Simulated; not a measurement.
Computed with an electronic-structure code, DFT PBE, scalar-relativistic, plane waves, PAW. All cells share a 420 eV cutoff and Γ-centred k meshes spaced at most about 0.3 Å⁻¹ (2π included). No spin polarisation in the final relaxations.

All energies are static (0 K, no zero-point motion). All come from trial cells, and lower structures may exist.

Problem. Order these relaxed structures of SnGe3O8 by energy, lowest first, with the energy over the lowest of them.
A.

```
Sn Ge O
1.0
     3.53082    2.03852    2.67462
    -3.53082    2.03852    2.67462
     0.00000   -4.07704    2.67462
Sn Ge O
1 3 8
Direct
  0.50000 0.50000 0.50000
  0.00000 0.00000 0.50000
  0.00000 0.50000 0.00000
  0.50000 0.00000 0.00000
  0.32591 0.65519 0.86724
  0.65519 0.86724 0.32591
  0.17853 0.17853 0.17853
  0.86724 0.32591 0.65519
  0.67409 0.34481 0.13276
  0.34481 0.13276 0.67409
  0.82147 0.82147 0.82147
  0.13276 0.67409 0.34481
```

B.

```
Sn Ge O
1.0
     3.20962   -3.25584    0.00000
     3.20962    3.25584    0.00000
     0.00000    0.00000    5.99255
Sn Ge O
1 3 8
Direct
  0.00000 0.00000 0.00000
  0.50000 0.50000 0.25670
  0.50000 0.50000 0.74330
  0.00000 0.00000 0.50000
  0.19909 0.19909 0.26598
  0.19909 0.19909 0.73402
  0.80091 0.80091 0.26598
  0.80091 0.80091 0.73402
  0.68131 0.31869 0.00000
  0.69336 0.30664 0.50000
  0.31869 0.68131 0.00000
  0.30664 0.69336 0.50000
```

Solution. B (0 meV/atom), A (147 meV/atom). Forms: B Sn and Ge ordered on rutile sites, Cmmm; A Sn and Ge ordered on pyrite sites, R-3. Counting O atoms around Ge and Sn (those within 1.25 times the shortest such distance or 1.15 times the sum of covalent radii, 1.27 where that leaves under three; a plus sign parts nearer from farther groups): B has Sn 6, Ge 6; A has Sn 6+2, Ge 6.

With atoms moved at random, Cmmm came back. Other cells relaxed within their symmetry can be saddle points. Some candidate types were left out of the draw beforehand, so a known form may be missing.

Timing: of two of the runs behind this (PBE cell relaxation; inputs of 12 atoms), the shorter took 4.7 min of wall time and the longer 4.8 min, on one thread of Intel Xeon at 2.5 GHz (Skylake/Cascade Lake). Launch command: `dft run input.yaml --threads 1 --pin off --max-ram 2560MiB --backend cpu --events-out ev --progress --plain --runs-dir out`. The hosts were shared, and the program was a development build.
